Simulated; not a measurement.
**IrO2 under strain: ¹⁹¹Ir nuclear quadrupole resonance**

Cell: a COD entry, relaxed with PBE at fixed cell and then changed (z stretched by 3 %, ions relaxed).

```xyz
6
Lattice="4.4990 0.0000 0.0000 0.0000 4.4990 0.0000 0.0000 0.0000 3.2404" Properties=species:S:1:pos:R:3 pbc="T T T"
Ir    0.0000    0.0000    0.0000
Ir    2.2495    2.2495    1.6202
O     1.3956    1.3956    0.0000
O     0.8539    3.6451    1.6202
O     3.1034    3.1034    0.0000
O     3.6451    0.8539    1.6202
```

Sites (sets of like atoms) are named by element and the number of their first atom in this list.

Level of theory: DFT, PBE, plane waves and PAW, scalar-relativistic, collinear spin, 420 eV cutoff, Γ-centred 10×10×15 k-points, Fermi–Dirac smearing 0.05 eV. Start moments as typed (μB): 1 on each Ir, none on the rest.

¹⁹¹Ir: I = 3/2, Q = 816.0 mb (year-2017 value). Static lattice, zero field.

Question: At which frequencies do the ¹⁹¹Ir NQR lines lie?

Answer: For I = 3/2 there is one line, ν = (|C_Q|/2)(1 + η²/3)^½.

```
site  atoms  V_zz (10²¹ V/m²)  C_Q (MHz)     η  line frequencies (MHz)
  Ir   1, 2             10.32        204  0.76                   111.2
```

Question: And for 193Ir (I = 3/2, Q = 751.0 mb) on Ir?

Answer: C_Q scales with Q to 187 MHz, with lines at 102.3 MHz.

With no gap above 0.1 eV, as in a metal, the gradients can converge slowly in k. Spin–orbit coupling is left out, which by the program's warning shifts gradients at and beside heavy atoms such as Ir by some per cent, and by up to a factor of two. Semilocal functionals can leave a metal where correlation in the d or f shell opens a gap in the real compound, and that would change the values at and beside Ir. The start moments die out, and the run ends without spin.

The relaxation (4 steps) took 58 s of wall time (58 s of CPU time) and 0.98 GiB at its peak, on 1 thread of Intel Xeon 6975P-C (Granite Rapids) (x86_64; 16 cores open to the job, memory cap 3.0 GiB, no GPU), a shared host with a load of 0.1 a core.
